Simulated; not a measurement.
Cd2SeS as one 4-atom ordering (P-4m2) on the zincblende lattice, relaxed with r2SCAN, was run under altered settings. All numbers are computed, without spin polarisation but where a row says otherwise.

```xyz
4
Lattice="4.2477 0.0000 0.0000 0.0000 4.2477 0.0000 0.0000 0.0000 6.0011" Properties=species:S:1:pos:R:3 pbc="T T T"
S     0.0000    0.0000    0.0000
Cd    0.0000    2.1239    4.5726
Se    2.1239    2.1239    3.0005
Cd    2.1239    0.0000    1.4285
```

The base run's other keys:
```yaml
kpoints:
  mp_grid: { grid: [4, 4, 2] }
hamiltonian:
  xc: hse06
scf:
  occupations: { method: fixed }
  n_extra_bands: 5
```

It takes 14 iterations with 2101 plane waves at 420 eV and 12 k points, and leaves a mean stress of +0.28 GPa. The gap over this mesh is 1.734 eV. It ran on 4 threads of Arm Neoverse N1, on a shared host.

Outcomes, with energy and stress as changes against the base:
```
                                      setting    outcome  ΔF (meV/atom)  Δ mean stress (GPa)  gap on the mesh (eV)  iterations  wall time
     PBE hybrid, exx coeff 0.4, omega 0.3 1/Å  converged              –                 -0.4                 2.057          19       45 s
hamiltonian.xc: r2scan50 (cutoff then 500 eV)  converged              –                 -1.4                 4.159          21       71 s
                    scf.exx.q_mesh: [3, 3, 3]    refused              –                    –                     –           –     0.95 s
                   scf.occupations: cold 0.05  converged            0.0                  0.0                 1.734          14       35 s
```
A dash marks a value that wasn't obtained or can't be compared. Stress is positive in compression. The base took 36 s. The base's mesh is coarse for a hybrid, so its own values aren't converged.

- PBE hybrid, exx coeff 0.4, omega 0.3 1/Å. That is 40 % exact exchange, screened with ω = 0.3 1/Å, against HSE06's 25 % screened at 0.208 1/Å. The mean stress moves by -0.4 GPa and the gap on the mesh by +0.323 eV (to 2.057). Totals of different functionals aren't comparable.
- hamiltonian.xc: r2scan50. The cutoff follows the functional, from 420 to 500 eV. The mean stress moves by -1.4 GPa and the gap on the mesh by +2.425 eV (to 4.159). It's another functional on the same cell, so totals aren't comparable.
- scf.exx.q_mesh: [3, 3, 3]. It is rejected at once. Error: invalid value for `scf.exx.q_mesh`: must divide elementwise kpoints.mp_grid.grid

Within 1 meV an atom, 0.1 GPa and 0.005 eV of the base stay: scf.occupations: cold 0.05.

Spin-orbit coupling is left out.

The program warns that its thresholds are loose for a hybrid's stress.

The meshes of the hybrids are coarse, so their gaps aren't converged to the digits shown.
